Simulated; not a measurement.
**Relaxing Ta2Ni**

Computed with an electronic-structure code, DFT PBE, scalar-relativistic, plane waves, PAW. Cutoff 420 eV, Γ-centred k mesh, Gaussian smearing, no spin polarisation in the final step.

The start puts Ta2Ni on the beta-cristobalite structure type (Fd-3m, No. 227), with Ni in place of Si, Ta in place of O, at a guessed volume.

```
CELL_PARAMETERS angstrom
0.00000 3.84030 3.84030
3.84030 0.00000 3.84030
3.84030 3.84030 0.00000
ATOMIC_POSITIONS crystal
Ta 0.62500 0.62500 0.62500
Ta 0.12500 0.62500 0.62500
Ta 0.62500 0.62500 0.12500
Ta 0.62500 0.12500 0.62500
Ni 0.50000 0.50000 0.50000
Ni 0.75000 0.75000 0.75000
```

Cell and atoms relax at zero pressure; the relaxation can't lower the symmetry of the start. After a coarse first stage the cell is made exact in the group found at 0.06 Å.

Energies over the elements count from the elements' standard structures at the same level, with no empirical corrections.

**Question.** Which crystal results?

**Answer.** It keeps Fd-3m (No. 227). The result has the beta-cristobalite structure. Conventional cell: a = 10.479 Å. Ta has 2 Ni at 2.27 Å; around Ni lie 4 Ta at 2.27 Å.

```cif
data_structure
_symmetry_space_group_name_H-M 'Fd-3m:1'
_symmetry_Int_Tables_number 227
_cell_length_a 10.4785
_cell_length_b 10.4785
_cell_length_c 10.4785
_cell_angle_alpha 90.000
_cell_angle_beta 90.000
_cell_angle_gamma 90.000
_cell_volume 1150.54
loop_
_atom_site_label
_atom_site_type_symbol
_atom_site_symmetry_multiplicity
_atom_site_Wyckoff_symbol
_atom_site_fract_x
_atom_site_fract_y
_atom_site_fract_z
_atom_site_occupancy
Ta1 Ta 16 c 0.12500 0.12500 0.12500 1
Ni1 Ni 8 a 0.50000 0.00000 0.50000 1
```

**Question.** What are its volume, energy, density and gap?

**Answer.** The volume per atom is 47.94 Å³, the density is 4.86 g/cm³ and the energy over the elements is 3.39 eV/atom. The gap on the 6×6×6 mesh is 0 eV (a metal).

The final run used a 6×6×6 mesh on its 6-atom cell and 0.10 eV smearing. The k mesh leaves about 4 meV/atom of noise in metals. Spin–orbit coupling is left out. A structure relaxed within its symmetry needn't be a true minimum.

Cost: 3 runs of about 2.1 core-minutes in all, on Intel Xeon Platinum 8488C (Sapphire Rapids) (shared hosts).